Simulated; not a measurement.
Method: DFT PBE, scalar-relativistic, plane waves, PAW. Several structures of Si2WC3 from a search were relaxed, and the powder pattern of one of them was computed from 10° to 70° in 2θ (λ = 1.5406 Å).

Cu Kα1 powder pattern (kinematic, no thermal factors).
2θ (°) (relative intensity): 18.41 (68), 21.23 (100), 30.69 (43), 33.92 (80), 35.15 (79), 37.31 (15), 38.77 (22), 39.96 (46), 40.74 (39), 43.24 (20), 50.23 (24), 51.31 (11), 52.19 (22), 54.90 (9), 56.43 (9), 57.35 (11), 57.50 (43), 60.56 (8), 60.59 (10), 63.90 (6), 64.96 (11), 67.10 (12), 67.85 (10), 69.07 (22)

Task: Which structure gives it?
1.

```
Si W C
1.0
     3.01389    0.00000    0.00000
    -1.50694    2.61010    0.00000
     0.00000    0.00000    8.08897
Si W C
2 1 3
Direct
  0.00000 0.00000 0.89798
  0.33333 0.66667 0.58313
  0.00000 0.00000 0.20305
  0.33333 0.66667 0.00311
  0.00000 0.00000 0.67062
  0.33333 0.66667 0.35710
```

2.

```
Si W C
1.0
    -1.52699    4.81582    2.32094
     1.52699   -4.81582    2.32094
     1.52699    4.81582   -2.32094
Si W C
2 1 3
Direct
  0.33687 0.00387 0.33300
  0.67086 0.00387 0.66700
  0.97314 0.97314 0.00000
  0.92116 0.74062 0.18054
  0.56008 0.74062 0.81946
  0.28788 0.78788 0.50000
```

3.

```
Si W C
1.0
     4.91501   -2.83048    0.00000
     4.91501    2.83048    0.00000
     0.00000    0.00000    4.82565
Si W C
4 2 6
Direct
  0.17464 0.48551 0.01350
  0.82536 0.51449 0.51350
  0.51449 0.82536 0.01350
  0.48551 0.17464 0.51350
  0.15214 0.84786 0.44381
  0.84786 0.15214 0.94381
  0.15747 0.48137 0.39830
  0.51863 0.84253 0.39830
  0.78687 0.21313 0.40158
  0.48137 0.15747 0.89830
  0.84253 0.51863 0.89830
  0.21313 0.78687 0.90158
```

Result: 2. Its strongest line, at 2θ = 21.23°, has d = λ/(2 sin θ) = 4.182 Å and is the (0 1 1) reflection of the conventional Imm2 cell with a = 3.054 Å, b = 9.632 Å, c = 4.642 Å. The others have their strongest lines at 10.9° (P3m1); 25.9° (Cmc2_1). In energy it lies 179 meV/atom above the lowest of those shown.

These are computed cells and needn't be stable.

Time and hardware: 3 of the runs behind this (PBE cell relaxation; inputs of 6 to 12 atoms) took 22 s to 2.4 min of wall time each, on one thread of Intel Xeon 6975P-C (Granite Rapids). Launch command: `dft run input.yaml --threads 1 --pin off --max-ram 2560MiB --backend cpu --events-out ev --progress --plain --runs-dir out`. The hosts were shared with other jobs. The program was a development build.
